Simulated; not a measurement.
TaC: equation of state with PBE

The system is TaC.

```
Ta C
1.0
     3.05152    0.00000    0.00000
    -1.52576    2.64269    0.00000
     0.00000    0.00000    2.87834
Ta C
1 1
Direct
  0.66667 0.33333 0.00000
  0.33333 0.66667 0.50000
```

The cell was built by a generator and needn't be a form met in nature.

```yaml
Program: an electronic-structure code
Task: equation of state
Functional: PBE
Potentials_or_basis: built-in PAW
Cutoff: 420 eV
Density_cutoff: 1680 eV
k_mesh: 10 × 10 × 9
Occupations: fermi-dirac, width 0.05 eV
Spin: no spin polarisation
```

```
Equilibrium volume                        : 11.61 Å³/atom
Bulk modulus at fixed shape and positions : 294 GPa
Pressure derivative of the bulk modulus   : 4.1
```

Energy against volume, from the lowest point:
```
volume (Å³/atom)  energy (meV/atom)
          10.909              42.75
          11.142              18.37
          11.374               4.46
          11.606               0.00
          11.838               4.09
          12.070              15.88
          12.302              34.65
```

All runs of the series together: 13 s on 2 threads of Intel(R) Xeon(R) Platinum 8259CL CPU @ 2.50GHz (Skylake/Cascade Lake), with other jobs on the host.

Caveat: the cell was scaled at fixed shape and fractional positions, which overstates the stiffness of a crystal with free parameters, most of all of layers and chains. Spin-orbit coupling is left out, which matters for the levels of Ta.
